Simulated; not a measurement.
**Zn3F polymorphs, one row open**

Computed with DFT PBE, scalar-relativistic, plane waves, PAW. Settings: cutoff 420 eV, Γ-centred meshes spaced at most about 0.3 Å⁻¹, and about 0.25 Å⁻¹ or finer for metals (2π included), Gaussian smearing. No spin polarisation.

All energies are static (0 K, no zero-point motion). Rows are sorted by volume; energies count from the lowest form computed. Coordination counts Zn atoms around F (those within 1.25 times the shortest such distance or 1.15 times the sum of covalent radii; the shortest distance is added where it is long for a bond). The table shows 5 of 9 forms computed.

```tsv
row	form	source	atoms	coordination	V (Å³/atom)	gap on mesh (eV)	ΔE (meV/atom)
1	Cmmm	invented	4	F 4 from 2.3 Å	14.4	0	0
2	I4/mmm	invented	4	F 12 from 2.6 Å	14.9	0	?
3	P6_3/mcm	invented	8	F 6 from 2.4 Å	15.0	0	48
4	Pm-3m	invented	4	F 12 from 2.8 Å	15.5	0	220
5	P6/mmm	invented	4	F 2	19.8	0	447
```

The cell of row 2:

```cif
data_structure
_symmetry_space_group_name_H-M 'P 1'
_symmetry_Int_Tables_number 1
_cell_length_a 4.9998
_cell_length_b 4.9998
_cell_length_c 4.9998
_cell_angle_alpha 136.028
_cell_angle_beta 136.028
_cell_angle_gamma 63.937
_cell_volume 59.45
loop_
_atom_site_label
_atom_site_type_symbol
_atom_site_fract_x
_atom_site_fract_y
_atom_site_fract_z
_atom_site_occupancy
Zn1 Zn 0.50000 0.50000 0.00000 1
Zn2 Zn 0.75000 0.25000 0.50000 1
Zn3 Zn 0.25000 0.75000 0.50000 1
F1 F 0.00000 0.00000 0.00000 1
```

Problem. Estimate the missing energy, and say where the row ranks.

Solution. 160 meV/atom, which puts it above row 3 and below row 4. Counting Zn atoms around F, row 2 has F 12 from 2.6 Å and the lowest form (row 1) has F 4 from 2.3 Å.

An observed structure of this formula, if there is one, may be missing.

In Cmmm, I4/mmm, Pm-3m, P6/mmm an odd number of electrons in the primitive cell allows no gap without spin; a larger cell or a magnetic state could open one. Cells relaxed within their symmetry can be saddle points. Some candidate types were left out of the draw beforehand, so a known form may be missing.
